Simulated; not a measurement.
**Relaxing Si₃N**

These are results of DFT PBE, scalar-relativistic, plane waves, PAW, not measurements. Cutoff 420 eV, Γ-centred k mesh, Gaussian smearing, no spin polarisation in the final step.

This is the end of a relaxation of cell and atoms.

```
Si N
1.0
     4.65106    0.00000    0.00000
    -2.32553    4.02793    0.00000
     0.00000    0.00000    5.19937
Si N
6 2
Direct
  0.35364 0.00000 0.25000
  0.35364 0.35364 0.75000
  0.00000 0.35364 0.25000
  0.64636 0.00000 0.75000
  0.64636 0.64636 0.25000
  0.00000 0.64636 0.75000
  0.00000 0.00000 0.00000
  0.00000 0.00000 0.50000
```

Energies over the elements count from the elements' standard structures at the same level (N₂ as a molecule), with no empirical corrections.

(1) What space group does it have?

(2) How far does it lie from the elements in energy?

(3) Is it a metal?

## Answers

(1) P6_3/mcm (No. 193). Conventional cell: a = 4.651 Å, c = 5.199 Å. Around Si lie 2 N at 2.10 Å; N is coordinated by 6 Si at 2.10 Å and 2 N at 2.60 Å.

(2) 0.69 eV/atom.

(3) Yes, bands cross the Fermi level on the 12×12×8 mesh.

The final run used a 12×12×8 mesh on its 8-atom cell and 0.10 eV smearing. For metals, differences of a few meV/atom aren't resolved. The cell came from a trial start, so Si₃N may not exist in this structure.

Cost: 3 runs of about 2 core-minutes in all, on Intel Xeon Platinum 8375C (Ice Lake) (shared hosts).